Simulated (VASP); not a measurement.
Write the native input for VASP 6.6.1 that does the following.

```
Task                   : single point
Functional             : PBE
Potentials or basis    : VASP PAW PBE potentials, release 64 (Ag, I)
Cutoff                 : 520 eV
k mesh                 : 4 × 4 × 4
Occupations            : gaussian, width 0.1 eV
Spin                   : no spin polarisation
Dipole correction      : no
Further INCAR settings : ALGO = Normal; EDIFF = 1e-06; NBANDS = 20
```

The structure of AgI2 lies in POSCAR:

```
AgI2
1.0
    5.0353986438      0.0000000000      0.0000000000
    0.0000000000      5.0353986438      0.0000000000
    0.0000000000      0.0000000000      4.0925209448
Ag I
1 2
Direct
    0.0000000000      0.0000000000      0.5000000000
    0.0000000000      0.5000000000      0.0000000000
    0.5000000000      0.0000000000      0.0000000000
```

The cell was built by a generator and needn't be a form met in nature.

One way to write it, as run:

INCAR

```
SYSTEM = AgI2
  ALGO = Normal
  EDIFF = 1E-6
  ENCUT = 520
  GGA = PE
  ISIF = 2
  ISMEAR = 0
  LASPH = .True.
  LCHARG = .False.
  LREAL = .False.
  LWAVE = .False.
  NBANDS = 20
  NELM = 100
  PREC = Accurate
  SIGMA = 0.1
```

KPOINTS

```
k-points
0
Gamma
  4 4 4
  0 0 0
```

Potentials or basis: VASP PAW PBE potentials, release 64 (Ag, I).

Launch:

```sh
$ cat potpaw_PBE.64/Ag/POTCAR potpaw_PBE.64/I/POTCAR > POTCAR
$ mpirun -np 1 vasp_std > vasp.out
```

It gave:

```
Pressure               : 0.1 GPa
Band gap on the k mesh : none (metal or under the smearing width)
```

Caveat: the k mesh is coarse (spacing up to 0.38 Å⁻¹), so the values aren't converged; an odd number of electrons without spin polarisation forces a metal; a magnetic or distorted state may lie lower.

Run time: 37 s on 1 thread of AMD EPYC 7R43 64-Core Processor (Zen 3), on a shared host, peak memory 0.18 GiB.
